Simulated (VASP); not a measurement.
## BeSe in VASP 6.6.1, single-point calculation

INCAR

```
ENCUT = 520
NELM = 120
NSW = 0
GGA = PS
LWAVE = .FALSE.
ISMEAR = -1
LREAL = .FALSE.
PREC = Accurate
NBANDS = 11
LCHARG = .FALSE.
ISIF = 2
EDIFF = 1E-7
LASPH = .TRUE.
SIGMA = 0.02
IBRION = -1
```

KPOINTS

```
KPOINTS created by Atomic Simulation Environment
0
Gamma
8 8 8
0 0 0
```

POSCAR

```
Be Se
 1.0000000000000000
    -0.0000000000000000    2.5810353740689878    2.5810353740689878
     2.5810353740689878    0.0000000000000000    2.5810353740689878
     2.5810353740689878    2.5810353740689878    0.0000000000000000
 Be  Se
   1   1
Cartesian
  0.0000000000000000  0.0000000000000000  0.0000000000000000
  1.2905176870344939  1.2905176870344939  1.2905176870344939
```

The recommended PBE PAW datasets give the neutral cell 8 valence electrons.

Command

```
mpirun -np 1 vasp_std
```

**Question.** How does this run end, and what does it give?

**Answer.** It converged. Results: gap between bands v and c on the k mesh 2.49 eV; least direct gap on the k mesh 4.15 eV; pressure -1.2 GPa. Band v is the last that the valence electrons fill when counted band by band, and c is the next.

OSZICAR

```
N       E                     dE             d eps       ncg     rms          rms(c)
DAV:   1     0.199429515199E+02    0.19943E+02   -0.35711E+03   638   0.605E+02
DAV:   2    -0.840154245582E+01   -0.28344E+02   -0.26965E+02   859   0.108E+02
DAV:   3    -0.957581452699E+01   -0.11743E+01   -0.11726E+01   823   0.220E+01
DAV:   4    -0.958047197009E+01   -0.46574E-02   -0.46569E-02   783   0.157E+00
DAV:   5    -0.958048536023E+01   -0.13390E-04   -0.13390E-04   781   0.879E-02    0.329E+00
DAV:   6    -0.948616231226E+01    0.94323E-01   -0.49755E-02   750   0.106E+00    0.202E+00
DAV:   7    -0.944704393379E+01    0.39118E-01   -0.81787E-02   755   0.140E+00    0.235E-01
DAV:   8    -0.944750422706E+01   -0.46029E-03   -0.20374E-03   727   0.255E-01    0.759E-02
DAV:   9    -0.944761295531E+01   -0.10873E-03   -0.15899E-04   776   0.821E-02    0.339E-02
DAV:  10    -0.944761123692E+01    0.17184E-05   -0.86158E-06   768   0.135E-02    0.141E-02
DAV:  11    -0.944761423203E+01   -0.29951E-05   -0.38649E-06   739   0.115E-02    0.290E-03
DAV:  12    -0.944761425871E+01   -0.26685E-07   -0.10124E-07   808   0.207E-03
   1 F= -.94476143E+01 E0= -.94476143E+01  d E =-.841930E-12
```

On sound settings PBE gives a gap of 2.64 eV on its mesh and a pressure of 0.9 GPa for the intended cell.

Cost: the VASP run behind this (2 atoms in its input) took 11 s of wall time on one MPI rank of Intel Xeon Platinum 8488C. The host was shared, so the time is rough.
